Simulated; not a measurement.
**CsSO₂F: reading a single point**

```yaml
crystal:
  lattice:
    - [7.19149, 0.00000, 0.00000]
    - [0.00000, 5.88294, 0.00000]
    - [-1.43026, 0.00000, 4.63761]
  atoms:
    - { symbol: Cs, position: [0.28540, 0.25000, 0.15430] }
    - { symbol: Cs, position: [0.71460, 0.75000, 0.84570] }
    - { symbol: F, position: [0.87700, 0.25000, 0.76600] }
    - { symbol: F, position: [0.12300, 0.75000, 0.23400] }
    - { symbol: O, position: [0.69760, 0.04220, 0.33190] }
    - { symbol: O, position: [0.30240, 0.54220, 0.66810] }
    - { symbol: O, position: [0.30240, 0.95780, 0.66810] }
    - { symbol: O, position: [0.69760, 0.45780, 0.33190] }
    - { symbol: S, position: [0.83050, 0.25000, 0.42210] }
    - { symbol: S, position: [0.16950, 0.75000, 0.57790] }
```

Method: r2SCAN, no spin polarisation; PAW, plane waves to 500 eV, 4×5×6 Γ-centred mesh, fermi-dirac occupations (width 0.1 eV), atoms fixed.

Electronic structure: The gap is 5.06 eV, direct at the points sampled.
Formation energy: -1.82 eV an atom against the elements' usual phases (free molecules for gases, crystals otherwise, with no correction for O₂ or N₂), so it is bound against them; other compounds may still compete. Relaxing would lower it.
Forces: The largest is on S9 (and as large on other atoms): 4.87 eV/Å, components (-2.54, 0.00, -4.15). It makes 59° with the line to a nearest neighbour, O5 at 1.53 Å.
Stress: The pressure is 0.9 GPa (compression positive), so with the atoms held at these fractions the cell would first expand; the forces are large, so a full relaxation may end otherwise. The principal stresses -2.9, -2.5, 8.0 GPa differ, so its shape would change too.

Origin: a known structure type with other elements, at an estimated volume, so it need not be a known compound. Caveats: atoms or cell far from equilibrium.

Time and hardware: the run behind this (10 atoms in its input) needed 11 min on one thread (processor not recorded). The program was a development build.
